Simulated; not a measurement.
Molecular dynamics on a 1×1×1 supercell (4 atoms) of CdHgTe2 (ordering on zincblende), relaxed with r2SCAN. Forces come from PBEsol in a plane-wave code: Langevin thermostat and barostat (NPT), 800 K, steps of 3 fs. Classical nuclei, no spin polarisation; a few dozen steps show the first response, not equilibrium. The structure comes from a prototype and may be hypothetical.

```yaml
crystal:
  lattice:
    - [2.3233203813, 1.3413696475, 7.5697176049]
    - [-2.3233203813, 1.3413696475, 7.5697176049]
    - [0.0, -2.6827392951, 7.5697176049]
  atoms:
    - { symbol: Cd, position: [1.0003317132, 0.0003317132, 0.0003317132] }
    - { symbol: Hg, position: [0.4999851469, 0.4999851469, 0.4999851469] }
    - { symbol: Te, position: [0.3745431268, 0.3745431268, 0.3745431268] }
    - { symbol: Te, position: [0.875140013, 0.875140013, 0.875140013] }
kpoints:
  mp_grid: { grid: [4, 4, 4] }
hamiltonian:
  xc: pbesol
scf:
  occupations: { method: fermi_dirac, width: 0.069 }
md:
  ensemble: npt_langevin
  temperature: 800
  timestep: 3.0
  n_steps: 40
  initial_velocities: maxwell_boltzmann
  seed: 3429
```

Command: `dft run input.yaml --threads 4 --pin off --max-ram 3686MiB --backend cpu --events-out ev --progress --plain --runs-dir out`. It took 2.9 min on 4 threads of Arm Neoverse V1, on a shared host; peak host memory 0.69 GiB.

```tsv
step	t (fs)	T (K)	free energy F from step 0 (meV/atom)	kinetic energy (meV/atom)	pressure (GPa)	volume (Å³/atom)	largest force (eV/Å)
0	0	600	0.0	77.6	-0.75	35.39	0.03
1	3	666	0.3	86.0	-0.72	35.39	0.10
2	6	529	1.0	68.4	-0.75	35.38	0.18
3	9	476	2.0	61.5	-0.73	35.35	0.26
4	12	540	3.5	69.8	-0.68	35.34	0.34
5	15	548	5.6	70.8	-0.67	35.37	0.44
6	18	499	7.7	64.6	-0.67	35.38	0.53
7	21	503	10.0	65.0	-0.64	35.38	0.61
8	24	511	12.4	66.1	-0.61	35.38	0.70
9	27	488	15.0	63.1	-0.58	35.38	0.79
10	30	472	18.0	61.0	-0.53	35.37	0.88
11	33	345	20.4	44.6	-0.51	35.34	0.96
12	36	305	21.8	39.4	-0.43	35.27	1.01
13	39	359	23.0	46.4	-0.29	35.17	1.05
14	42	340	23.9	43.9	-0.17	35.07	1.08
15	45	527	23.6	68.1	0.00	34.98	1.07
16	48	565	22.0	73.0	0.10	34.89	1.01
17	51	565	19.8	73.0	0.19	34.78	0.93
18	54	564	18.0	72.9	0.27	34.68	0.85
19	57	570	16.6	73.7	0.36	34.58	0.78
20	60	472	15.6	61.0	0.46	34.44	0.72
21	63	541	15.2	69.9	0.63	34.31	0.67
22	66	538	15.1	69.5	0.72	34.21	0.64
23	69	512	15.1	66.2	0.78	34.14	0.61
24	72	610	15.1	78.9	0.86	34.10	0.60
25	75	481	15.6	62.2	0.84	34.06	0.61
26	78	418	16.7	54.0	0.86	34.02	0.64
27	81	476	17.9	61.6	0.94	33.97	0.68
28	84	380	19.0	49.1	1.00	33.90	0.72
29	87	344	20.3	44.5	1.11	33.80	0.76
30	90	472	22.2	61.0	1.31	33.70	0.81
31	93	553	24.8	71.5	1.51	33.58	0.86
32	96	625	28.0	80.8	1.70	33.49	0.90
33	99	538	31.5	69.5	1.77	33.43	0.93
34	102	471	34.9	60.9	1.81	33.41	0.95
35	105	289	37.5	37.3	1.77	33.41	0.96
36	108	148	39.2	19.1	1.72	33.42	0.96
37	111	164	40.5	21.2	1.73	33.44	0.96
38	114	115	41.8	14.9	1.69	33.47	0.97
39	117	173	43.2	22.4	1.70	33.49	0.99
40	120	198	43.8	25.6	1.67	33.52	1.01
```

The temperature starts at 600 K, is lowest at step 38 (115 K, 114 fs) and ends at 198 K. The thermostat hasn't had time to restore it. The atoms start on their lattice sites with kinetic energy alone, so much of it first passes into potential energy. The first value is 3/4 of the setting, since velocities are drawn without the motion of the centre of mass and T is counted over all atoms.

Positions (Å) and forces (eV/Å) at step 40:
```
cell (Å): 2.282 1.317 7.434; -2.282 1.317 7.434; 0.000 -2.635 7.434
Cd   2.193   1.410   7.614     0.644   0.313  -0.679
Hg  -0.103  -0.181  11.167     0.048  -0.626   0.266
Te   0.010   0.144   8.440    -0.655  -0.484  -0.204
Te  -0.069  -0.285  19.535    -0.037   0.797   0.617
```
